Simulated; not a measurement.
**Piezoelectric response of CaS in the F-43m structure — the program, plane waves and PAW**

Space group F-43m (No. 216), 2 atoms in the cell of the first input below: a = 4.404 Å, b = 4.404 Å, c = 4.404 Å, α = 60.00°, β = 60.00°, γ = 60.00°.

The structure was started from a prototype and need not be a known phase, relaxed without spin–orbit coupling to zero pressure (pressure 0.0 GPa with this functional, without spin–orbit coupling). Functional: PBEsol.

Input:

```yaml
crystal:
  lattice:
    - [0.0, 3.1143829533, 3.1143829533]
    - [3.1143829533, 0.0, 3.1143829533]
    - [3.1143829533, 3.1143829533, 0.0]
  atoms:
    - { symbol: Ca, position: [0.0, 0.0, 0.0] }
    - { symbol: S, position: [0.25, 0.25, 0.25] }
basis:
  ecutwfc: 420
  ecutrho_ratio: 4
kpoints:
  mp_grid: { grid: [10, 10, 10] }
hamiltonian:
  xc: pbesol
scf:
  occupations: { method: fixed }
output:
  forces: true
  stress: true
  eigenvalues: true
  polarization: {}
elastic:
  mode: relaxed_ion
  stencil: two_point
```

```bash
dft run input.yaml --threads 4 --pin off --max-ram 9216MiB --backend cpu --events-out ev --progress --plain --runs-dir out
```

Time: 43 s on 4 threads of Arm Neoverse V1 (shared host), peak memory 0.57 GiB.

Elastic constants with relaxed ions (GPa, engineering shears):

```json
{"": "xx", "xx": "44.7", "yy": "39.8", "zz": "39.8", "yz": "0.0", "xz": "0.0", "xy": "0.0"}
{"": "yy", "xx": "39.8", "yy": "44.7", "zz": "39.8", "yz": "0.0", "xz": "0.0", "xy": "0.0"}
{"": "zz", "xx": "39.8", "yy": "39.8", "zz": "44.7", "yz": "0.0", "xz": "0.0", "xy": "0.0"}
{"": "yz", "xx": "0.0", "yy": "0.0", "zz": "0.0", "yz": "12.0", "xz": "0.0", "xy": "0.0"}
{"": "xz", "xx": "0.0", "yy": "0.0", "zz": "0.0", "yz": "0.0", "xz": "12.0", "xy": "0.0"}
{"": "xy", "xx": "0.0", "yy": "0.0", "zz": "0.0", "yz": "0.0", "xz": "0.0", "xy": "12.0"}
```

Proper piezoelectric stress tensor e (C/m²):

|  | xx | yy | zz | yz | xz | xy |
| --- | --- | --- | --- | --- | --- | --- |
| x | 0.000 | 0.000 | 0.000 | 0.314 | 0.000 | 0.000 |
| y | 0.000 | 0.000 | 0.000 | 0.000 | 0.314 | 0.000 |
| z | 0.000 | 0.000 | 0.000 | 0.000 | 0.000 | 0.314 |

Signs follow the polarity of the cell as typed: the inverted crystal has all signs reversed.

Which piezoelectric strain constant d is largest in size (symmetry may tie others with it)?

d = e C⁻¹ gives d(x; yz) = 26.2 pC/N, tied by symmetry with others.

|  | xx | yy | zz | yz | xz | xy |
| --- | --- | --- | --- | --- | --- | --- |
| x | 0.0 | 0.0 | 0.0 | 26.2 | 0.0 | 0.0 |
| y | 0.0 | 0.0 | 0.0 | 0.0 | 26.2 | 0.0 |
| z | 0.0 | 0.0 | 0.0 | 0.0 | 0.0 | 26.2 |

Caveats: no phonons were computed, so distortions that enlarge the cell are untested, and the real phase may be another, perhaps a centrosymmetric one without piezoelectricity; one direction is soft, so d depends strongly on the cell and, in layered crystals, on dispersion forces that the functional lacks.

The single independent piezoelectric constant couples polarisation only to the yz, xz and xy shears, so the strain response of 26.2 pC/N reflects a moderate stress coefficient of 0.314 C/m² acting against a small shear stiffness of 12.0 GPa. The near equality of the xx–xx and xx–yy elastic constants, 44.7 and 39.8 GPa, reveals an even softer tetragonal shear, but by symmetry this distortion carries no linear piezoelectric response and doesn't enter d directly.

Both weak shears fit a strongly ionic compound in a tetrahedral network: without much directional sp³ covalency, little resists bond bending, and the large Ca ion favours the sixfold coordination of rock salt, the familiar structure of CaS. The piezoelectric coefficient probably arises mainly from the relative displacement of the Ca and S sublattices under shear, which outweighs the opposing electronic term. The relaxed-ion total alone can't confirm that balance. The positive shear stiffnesses support resistance to small homogeneous strains, not a preference for this structure over rock salt.
